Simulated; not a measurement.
Input

```yaml
crystal:
  lattice:
    - [2.9277513048, 0.0, 0.0]
    - [0.0, 2.9277513048, 0.0]
    - [0.0, 0.0, 2.9277513048]
  atoms:
    - { symbol: Mg, position: [0.0, 0.0, 0.0] }
hamiltonian:
  xc: revpbe
  pseudopotentials:
    kind: paw
    paw:
      Mg: "pseudopotentials/Mg.paw"
basis:
  ecutwfc: 420
  fft_grid_basis: typed
kpoints:
  mp_grid: { grid: [11, 11, 11], shift: [0, 0, 0] }
magnetization:
  spin_polarized: false
scf:
  occupations: { method: fermi_dirac, width: 0.1 }
relax:
  max_steps: 60
  f_tol: 0.01
  cell: {}
```

and its output:

```
Engine: dft, aarch64-unknown-linux-gnu
Pseudopotentials: kind: paw
Pseudopotential: Mg, paw, valence charge 10, recommended cutoff 420 eV (normal) 
Functional definition: revPBE
  parameter kappa = 1.245
  parameter beta = 0.06672455060314922
  exchange = pbe_x(kappa = kappa, mu = beta*pi^2/3)
  correlation = pbe_c(beta = beta)
Crystal: 1 atoms, lattice volume = 25.096 Å³
Basis set: ecut = 420 eV, 461 PW (Γ), exchange–correlation on 40×40×40 points (8 copies of the dense FFT grid, shifted against one another)
Bands: 9, of which v1, the nominal top of the filled ones, is band 5 counted from 1 (4 counted from 0)
Symmetry: 48 space group operations
Space group: Pm-3m (ITA 221), of the structure as read, at distance tolerance 2.9e-5 Å
k-points: 56 of 1331
Non-local potential: Mg, projectors of the file, l = 0: 3, l = 1: 2, l = 2: 1
PAW form: soft (Blöchl's): semilocal exchange-correlation on the pseudo side does not see the compensation charge
PAW frozen core: Mg, regenerated for the run's functional, and the local potential with it (the file was generated under x = pbe(κ = 0.804, μ = 0.2195149727645171), c = pbe(β = 0.06672455060314922))
PAW one-centre angular grid: Mg, 110 points (default); XC on 64 Gauss nodes
Initial density: superposition of atomic densities (neutral atoms: chi_scale 0, normalization atom), corrected by the library's trained network
Initial wavefunctions: pseudopotential atomic-orbital guess
Functional: x = revpbe(κ = 1.245, μ = 0.2195149727645171), c = pbe(β = 0.06672455060314922)
SCF iter   1: F=—  HF=-1925.447249 eV  |F-HF|=—  |Δ(HF+E_count)|=         —  Δρ=1.96e-3  dr2=3.00e-4  ethr=1.77e-3  ⟨swp⟩=5.8  Hψ=3572  notcnv=0
SCF iter   2: F=—  HF=-1925.447170 eV  |F-HF|=—  |Δ(HF+E_count)|=   7.91e-5  Δρ=5.48e-4  dr2=5.22e-5  ethr=3.00e-6  ⟨swp⟩=2.0  Hψ=1231  notcnv=0
SCF iter   3: F=—  HF=-1925.447273 eV  |F-HF|=—  |Δ(HF+E_count)|=   1.03e-4  Δρ=1.72e-4  dr2=5.03e-6  ethr=5.22e-7  ⟨swp⟩=2.0  Hψ=764  notcnv=0
iter 4 did not close the SCF: its close was put off for the readings that it lacked (scf_convergence_deferred on its scf_iter line)
SCF iter   4: F=-1925.447278 eV  HF=-1925.447278 eV  |F-HF|=6.25e-8  |Δ(HF+E_count)|=   4.70e-6  Δρ=1.43e-5  dr2=2.31e-8  ethr=5.03e-8  ⟨swp⟩=2.8  Hψ=783  notcnv=0
iter 5 did not close the SCF: its close was put off for the readings that it lacked (scf_convergence_deferred on its scf_iter line)
SCF iter   5: F=-1925.447278 eV  HF=-1925.447278 eV  |F-HF|=9.75e-11  |Δ(HF+E_count)|=   6.85e-8  Δρ=7.37e-7  dr2=1.28e-10  ethr=2.31e-10  ⟨swp⟩=2.1  Hψ=745  notcnv=0
SCF iter   6: F=-1925.447278 eV  HF=-1925.447278 eV  |F-HF|=4.55e-13  |Δ(HF+E_count)|=  3.96e-11  Δρ=1.00e-7  dr2=2.73e-12  ethr=1.28e-12  ⟨swp⟩=1.0  Hψ=1513  notcnv=0
...
relax step   4: F+E_penalty+E_count = -1925.47771693 eV  Δ(F+E_penalty+E_count) = -6.970e-5 eV  max|allowed force component| = 0.000e0 eV/Å  Δτ_max = 0.0000 Å  P = +0.007 GPa  Ω = 28.316 Å³  energy of the carried Pulay correction = -7.463e-5 eV  (3 SCF iters, dr2 threshold 4.64e-8 eV, accepted)
Basis set: ecut = 420 eV, 515 PW (Γ), exchange–correlation on 48×48×48 points (8 copies of the dense FFT grid, shifted against one another)
Initial wavefunctions: pseudopotential atomic-orbital guess (no wavefunctions were taken with the density)
iter 1 solved again at ethr=7.88e-8 eV; its pass at ethr=3.10e-3 eV (dr2=7.88e-6 eV) is discarded
SCF iter   1: F=—  HF=-1925.477766 eV  |F-HF|=—  |Δ(HF+E_count)|=         —  Δρ=8.35e-5  dr2=5.56e-8  ethr=7.88e-8  ⟨swp⟩=3.0  Hψ=4883  notcnv=0
SCF iter   2: F=—  HF=-1925.477787 eV  |F-HF|=—  |Δ(HF+E_count)|=   2.11e-5  Δρ=4.16e-5  dr2=1.20e-8  ethr=5.56e-10  ⟨swp⟩=2.1  Hψ=729  notcnv=0
SCF iter   3: F=—  HF=-1925.477791 eV  |F-HF|=—  |Δ(HF+E_count)|=   3.96e-6  Δρ=2.91e-6  dr2=3.38e-10  ethr=1.20e-10  ⟨swp⟩=2.0  Hψ=741  notcnv=0
SCF iter   4: F=—  HF=-1925.477791 eV  |F-HF|=—  |Δ(HF+E_count)|=   1.70e-8  Δρ=4.96e-7  dr2=1.96e-11  ethr=3.38e-12  ⟨swp⟩=2.0  Hψ=755  notcnv=0
SCF iter   5: F=-1925.477791 eV  HF=-1925.477791 eV  |F-HF|=2.21e-11  |Δ(HF+E_count)|=  3.57e-10  Δρ=1.46e-7  dr2=1.82e-12  ethr=1.00e-12  ⟨swp⟩=4.9  Hψ=1648  notcnv=0
SCF 5 converged in 5 iterations: F = -1925.477791 eV  dr2 = 1.82e-12
relax step   5: F+E_penalty+E_count = -1925.47779055 eV  Δ(F+E_penalty+E_count) = -7.362e-5 eV  max|allowed force component| = 0.000e0 eV/Å  Δτ_max = 0.0000 Å  P = +0.010 GPa  Ω = 28.316 Å³  stress off target by 9.76e-3 GPa  SCF on the basis re-selected at this cell (its energy is not comparable with the rows above)  (5 SCF iters)
basis re-selected at this cell: Δ(F+E_penalty+E_count) = -7.362e-5 eV, ΔP = +0.002 GPa vs the last step (what re-selecting the basis moved, of the pressure what is left beyond the Pulay correction that the steps carried, after the strain that the cell walked since its last selection, with what the two solves' SCF thresholds leave and, on support functions, any second-order correction that the steps lacked; it is no measure of the basis error at this ecutwfc). The dense FFT grid was sized anew with the basis: this SCF ran on 24×24×24 points, the steps before it on 20×20×20, so part of this shift can come from that change (see relax.cell in the input reference). This SCF's stress stands 9.76e-3 GPa from its target on what of the cell is left free (relax.cell.stress_tol is 5.00e-2 GPa) and its largest allowed force component is 0.00e0 eV/Å (relax.f_tol is 1.00e-2 eV/Å): within both
SCF converged after 5 iterations
Free energy (F): -1925.477791 eV
Harris-Foulkes:  -1925.477791 eV  (|F-HF|=2.21e-11)
Internal energy: -1925.464620 eV  (E = F + TS)
E sigma→0 (E₀):  -1925.471205 eV
Entropy (-TS):   -0.013170 eV (-13.170 meV/atom)
Fermi energy:    4.070808 eV
--- Per-component energies (eV) ---
  E_band       = -374.724723
  E_kinetic    = 73.757394
  E_local      = -1724.645052  (includes V_loc(G=0)·N_el)
  E_nonlocal   = 96.079593
  E_hartree    = 621.991499
  E_xc         = -27.764126
  E_vxc        = -35.684454  (∫ρ·V_xc dr)
  E_paw        = -294.649202  (= ΣΔE_a)
  E_vpaw       = -28.215177  (= ΣTr[D̂ρ^β])
  E_aug_tail   = -0.000004  (compensation charges beyond the density's cutoff)
  E_ewald      = -670.216359
  E_core_change = -0.018363  (= ΣΔE_core)
  E_smearing   = -0.013170  (= −TS)
  E_closure    = -0.000000  (closes the sum)
  Σ components = -1925.477791   (vs F -1925.477791, Δ=0.00e0)
--- Forces (eV/Å), atoms counted from 1 ---
  atom   1  Mg    -0.00000000    -0.00000000     0.00000000
  max |Σ_I F_I| component: 1.85e-32 eV/Å
--- Stress (GPa, compression-positive) ---
        0.009761      -0.000000      -0.000000
       -0.000000       0.009761       0.000000
        0.000000       0.000000       0.009761
  P = ⅓ Tr σ = 0.0098 GPa (0.098 kbar)
--- Relaxed structure (4 steps of the walk, 4 accepted, 1 SCFs on fresh bases) ---
  F+E_penalty+E_count = -1925.47779055 eV   max|allowed force component| = 0.000e0 eV/Å   (the final SCF, on the basis selected at the relaxed cell)
  cell:  # Å, volume = 28.3162 Å³
    - [3.0479767648035736, 2.3111159332646834e-33, 2.5679065925163143e-34]
    - [2.3111159332646834e-33, 3.0479767648035745, 0.0]
    - [2.5679065925163143e-34, 0.0, 3.0479767648035736]
  atoms:
    - { symbol: Mg, position: [0.0, 0.0, 0.0] }
```

The revPBE relaxation behind this needed 1.7 s of wall time on 2 threads of Arm Neoverse V2. The host was shared, and the program was a development build.
